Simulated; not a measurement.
Level of theory: DFT PBE, scalar-relativistic, plane waves, PAW. All cells share a 420 eV cutoff and Γ-centred k meshes spaced at most about 0.3 Å⁻¹ (about 0.25 or finer for metals, 2π included). No spin polarisation.

These are static total energies at zero pressure.

Two forms of Li₃Ge₄N were relaxed alike.

A.

```cif
data_structure
_symmetry_space_group_name_H-M 'Cm'
_symmetry_Int_Tables_number 8
_cell_length_a 14.1646
_cell_length_b 2.9731
_cell_length_c 7.0063
_cell_angle_alpha 90.000
_cell_angle_beta 104.495
_cell_angle_gamma 90.000
_cell_volume 285.66
loop_
_atom_site_label
_atom_site_type_symbol
_atom_site_symmetry_multiplicity
_atom_site_Wyckoff_symbol
_atom_site_fract_x
_atom_site_fract_y
_atom_site_fract_z
_atom_site_occupancy
Li1 Li 2 a 0.61568 0.00000 0.48375 1
Li2 Li 2 a 0.57197 0.50000 0.86017 1
Li3 Li 2 a 0.80866 0.00000 0.99794 1
Ge1 Ge 2 a 0.50507 0.50000 0.17736 1
Ge2 Ge 2 a 0.70163 0.50000 0.23253 1
Ge3 Ge 2 a 0.79796 0.00000 0.56450 1
Ge4 Ge 2 a 0.96731 0.00000 0.51797 1
N1 N 2 a 0.53173 0.00000 0.66579 1
```

B.

```cif
data_structure
_symmetry_space_group_name_H-M 'Pm'
_symmetry_Int_Tables_number 6
_cell_length_a 6.6716
_cell_length_b 3.1210
_cell_length_c 6.9276
_cell_angle_alpha 90.000
_cell_angle_beta 95.336
_cell_angle_gamma 90.000
_cell_volume 143.62
loop_
_atom_site_label
_atom_site_type_symbol
_atom_site_symmetry_multiplicity
_atom_site_Wyckoff_symbol
_atom_site_fract_x
_atom_site_fract_y
_atom_site_fract_z
_atom_site_occupancy
Li1 Li 1 b 0.81049 0.50000 0.76133 1
Li2 Li 1 a 0.43901 0.00000 0.68769 1
Li3 Li 1 a 0.06593 0.00000 0.15439 1
Ge1 Ge 1 b 0.30552 0.50000 0.37465 1
Ge2 Ge 1 b 0.37467 0.50000 0.00834 1
Ge3 Ge 1 a 0.75046 0.00000 0.44333 1
Ge4 Ge 1 a 0.68097 0.00000 0.06156 1
N1 N 1 b 0.57297 0.50000 0.50872 1
```

Task: Which is lower in energy, and by how much?

Result: A is lower, by 12 meV/atom. A has space group Cm (No. 8), 17.9 Å³/atom and no gap on its mesh; B has space group Pm (No. 6), 18.0 Å³/atom and no gap. Counting Ge or Li atoms around N (for each partner element, those within 1.25 times its shortest distance or 1.15 times the sum of covalent radii, where it is the nearest in units of that sum or under 1.3), A has N 5 and B has N 6. A holds Ge–Ge units of three or more atoms (shortest 2.50 Å); B holds Ge–Ge chains (shortest 2.57 Å). In A, Li on its first site has 1 N at 1.95 Å and 7 Ge at 2.50–2.80 Å; Ge on its first site is surrounded by 2 Ge at 2.57–2.71 Å, 4 Li at 2.63–2.75 Å and 2 Ge at 2.97 Å; N is surrounded by 2 Ge at 1.91 Å and 3 Li at 1.95–2.00 Å; 5 more sites not described. In B, Li on its first site has 1 N at 2.25 Å and 4 Ge at 2.70–2.80 Å; around Ge on its first site lie 1 N at 1.93 Å, 4 Li at 2.62–2.75 Å and 1 Ge at 2.62 Å; N is surrounded by 3 Ge at 1.93–2.04 Å and 3 Li at 2.23–2.25 Å; 5 more sites not described. Both come from invented guesses. The lowest form computed isn't among them: it has space group P3m1 (No. 156), 16.6 Å³/atom and lies 109 meV/atom below the best shown.

For metals, differences of a few meV/atom aren't resolved. Cells relaxed within their symmetry can be saddle points. Some candidate types were left out of the draw beforehand, so a known form may be missing.
